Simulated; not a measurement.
Method: DFT PBE, scalar-relativistic, plane waves, PAW. Settings: cutoff 420 eV, Γ-centred meshes spaced at most about 0.3 Å⁻¹, and about 0.25 Å⁻¹ or finer for metals (2π included), Gaussian smearing. No spin polarisation.

Each guess is relaxed in cell and atoms at zero pressure, on a coarse mesh first where it starts far from rest and then on a converged one. The steps can't lower the symmetry of the start, but it can rise. Energies are static (0 K, no zero-point motion).

Two unrelaxed guesses for ZnCd₂Te₃:

A.

```
CELL_PARAMETERS angstrom
4.28035 0.00000 0.00000
-2.14017 3.70689 0.00000
0.00000 0.00000 10.48466
ATOMIC_POSITIONS crystal
Zn 0.00000 0.00000 0.00000
Cd 0.33333 0.66667 0.66667
Cd 0.66667 0.33333 0.33333
Te 0.00000 0.00000 0.50000
Te 0.33333 0.66667 0.16667
Te 0.66667 0.33333 0.83333
```

B.

```
CELL_PARAMETERS angstrom
-2.14017 2.14017 9.07999
2.14017 -2.14017 9.07999
2.14017 2.14017 -9.07999
ATOMIC_POSITIONS crystal
Zn 0.00000 0.00000 0.00000
Cd 0.66667 0.66667 0.00000
Cd 0.33333 0.33333 0.00000
Te 0.83333 0.83333 0.00000
Te 0.50000 0.50000 0.00000
Te 0.16667 0.16667 0.00000
```

Question: Where do they end, and which end is lower?

Answer: A ends lower, by 12 meV/atom. A: P-3m1 at 27.7 Å³/atom → P-3m1 at 27.1 Å³/atom; B: I4/mmm at 27.7 Å³/atom → I4/mmm at 27.3 Å³/atom. Counting Te atoms around Cd and Zn (those within 1.25 times the shortest such distance or 1.15 times the sum of covalent radii, 1.27 where that leaves under three), the end of A and the end of B both have Zn 6, Cd 6. End of A. Conventional cell: a = 4.239 Å, c = 10.451 Å. Zn has 6 Te at 2.92 Å; Cd is surrounded by 6 Te at 3.04–3.06 Å; Te on a site of symmetry -3m has 6 Cd at 3.04 Å; 1 more site not described. End of B. Conventional cell: a = 4.263 Å, c = 17.997 Å. Zn is surrounded by 6 Te at 2.90–3.01 Å; Cd has 6 Te at 3.01–3.08 Å; around Te on a site of symmetry 4mm lie 1 Zn at 2.90 Å and 5 Cd at 3.02–3.08 Å; 1 more site not described.

Ends held by symmetry can be saddle points. Neither end is the lowest form computed: that has Zn and Cd ordered on zinc blende sites, space group Cc (No. 9) and lies 222 meV/atom below the better end. For metals, differences of a few meV/atom aren't resolved. Spin–orbit coupling, which can matter for Te, is left out. Some candidate types were left out of the draw beforehand, so a known form may be missing.
